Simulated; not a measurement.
Theory: DFT PBE, scalar-relativistic, plane waves, PAW. Settings: cutoff 420 eV, Γ-centred meshes spaced at most about 0.3 Å⁻¹ (2π included), Gaussian smearing. No spin polarisation.

All energies are static (0 K, no zero-point motion).

Compare these two cells of LiSnF₃, each relaxed at this level.

1.

```
CELL_PARAMETERS angstrom
3.89299 0.00000 0.00000
0.00000 3.89299 0.00000
0.00000 0.00000 3.89299
ATOMIC_POSITIONS crystal
Li 0.00000 0.00000 0.00000
Sn 0.50000 0.50000 0.50000
F 0.50000 0.00000 0.00000
F 0.00000 0.50000 0.00000
F 0.00000 0.00000 0.50000
```

2.

```
CELL_PARAMETERS angstrom
2.90895 1.67948 2.49869
-2.90895 1.67948 2.49869
0.00000 -3.35897 2.49869
ATOMIC_POSITIONS crystal
Li 0.97771 0.97771 0.97771
Sn 0.40203 0.40203 0.40203
F 0.05069 0.52365 0.05069
F 0.05069 0.05069 0.52365
F 0.52365 0.05069 0.05069
```

Problem. Which is lower in energy, and by how much?

Solution. Cell 2 is lower, by 116 meV/atom. Cell 1 has the cubic perovskite type, space group Pm-3m (No. 221), 11.8 Å³/atom and a gap of 3.01 eV on its mesh; cell 2 has space group R3m (No. 160), 14.6 Å³/atom and a gap of 3.91 eV. Counting F atoms around Li and Sn (those within 1.25 times the shortest such distance or 1.15 times the sum of covalent radii; a plus sign parts nearer from farther groups; the shortest distance is added where it is long for a bond), cell 1 has Li 6, Sn 12 from 2.8 Å and cell 2 has Li 3+3, Sn 3. The lower one is the more open, so pressure narrows the difference. Origin: cell 1, invented; cell 2, invented, then shaken at random and relaxed again. Shaken at random and relaxed again, cell 1 falls into cell 2, 116 meV/atom lower, so it is a saddle point or a shallow minimum. Checks on cell 2: unstable against strain, though with phonons real on a 2×2×2 q mesh, imaginary between its points (to 22i cm⁻¹, which can come from the interpolation).

Kohn–Sham gaps at this level usually fall short of measured ones. Cells without such a test can be saddle points.
